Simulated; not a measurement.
**Relaxation: KInS2**

Run with:

```bash
dft run input.yaml --threads 2 --pin off --max-ram 3584MiB --backend cpu --events-out ev --progress --plain --runs-dir out
```

input.yaml:

```yaml
crystal:
  lattice:
    - [2.032345, 3.52012, 0.0]
    - [-2.032345, 3.52012, 0.0]
    - [0.0, -2.346746, 7.08622]
  atoms:
    - { symbol: In, position: [0.0, 0.0, 0.0] }
    - { symbol: K, position: [0.5, 0.5, 0.5] }
    - { symbol: S, position: [0.26, 0.26, 0.78] }
    - { symbol: S, position: [0.74, 0.74, 0.22] }
  symmetry: { tolerance: 0.0003 }
kpoints:
  mp_grid: { grid: [7, 7, 7], shift: [0, 0, 0] }
magnetization:
  spin_polarized: false
scf:
  occupations: { method: fermi_dirac }
  lower_state_search: "off"
hamiltonian:
  pseudopotentials: { kind: paw }
  xc: r2scan
basis:
  ecutwfc: 500
  fft_grid_basis: typed
relax:
  max_steps: 60
  cell: { p_target: 0.0 }
  f_tol: 0.03
output:
  forces: true
  stress: true
  eigenvalues: true
  bader: true
  populations: true
  elf: true
  write_potential: true
  volumetric_format: npy
  dos:
    e_range: [-12, 8]
    de: 0.05
    projected: { site_lists: { In: [In], K: [K], S: [S] } }
  write_density: true
checkpoint:
  read: saved_state
```

Origin of the cell: a known structure type with other elements, at an estimated volume, so it need not be a known compound.

The smearing width isn't typed, so it takes its default of 0.1 eV.

The saved state is a converged single point of the same cell.

Steps («new basis» is an SCF on plane waves selected anew at the same cell):

| step | ΔF (meV/atom) | max force component (eV/Å) | P (GPa) | volume (Å³) | SCF iterations | step was |
| --- | --- | --- | --- | --- | --- | --- |
| 1 | 0.0 | 1.449 | -4.53 | 101.39 | 5 | accepted |
| 2 | -81.4 | 0.347 | 0.40 | 95.88 | 7 | accepted |
| 3 | -95.6 | 0.022 | 0.15 | 95.62 | 6 | accepted |
| 4 | -96.4 | 0.003 | 0.14 | 95.69 | 5 | accepted |
| 5 | -96.4 | 0.002 | 0.02 | 95.94 | 4 | accepted |
| 6 | -96.3 | 0.002 | 0.01 | 95.94 | 5 | new basis |

The starting structure.

Space group R-3m (No. 166); the run's cell has a = 4.065 Å, b = 4.065 Å, c = 7.465 Å, α = 105.80°, β = 105.80°, γ = 60.00°. Shortest distances: In–S 2.82 Å, K–S 3.07 Å.

The relaxed structure.

Space group R-3m (No. 166); the run's cell has a = 3.900 Å, b = 3.900 Å, c = 7.624 Å, α = 104.82°, β = 104.82°, γ = 60.00°. Shortest distances: In–S 2.67 Å, K–S 3.16 Å.

```yaml
crystal:
  lattice:
    - [1.95001, 3.37752, 0.00000]
    - [-1.95001, 3.37752, 0.00000]
    - [0.00000, -2.25168, 7.28346]
  atoms:
    - { symbol: In, position: [0.00000, 0.00000, 0.00000] }
    - { symbol: K, position: [0.50000, 0.50000, 0.50000] }
    - { symbol: S, position: [0.26805, 0.26805, 0.80414] }
    - { symbol: S, position: [0.73195, 0.73195, 0.19586] }
```

```yaml
Free_energy_lowered_by: 96.3 meV/atom
Volume_change: -5.38 %
Final_pressure: 0.01 GPa
Relaxation_steps_listed: 6
Formation_energy_elements_under_the_same_functional_gases_as_molecules_uncorrected: -1.132 eV/atom
```

Caveats: the relaxation held the start's symmetry, so the end may be a saddle point.

The run took 48 s on 2 threads of Intel(R) Xeon(R) Platinum 8488C (Sapphire Rapids) (shared host), peak memory 0.75 GiB, from a saved density.
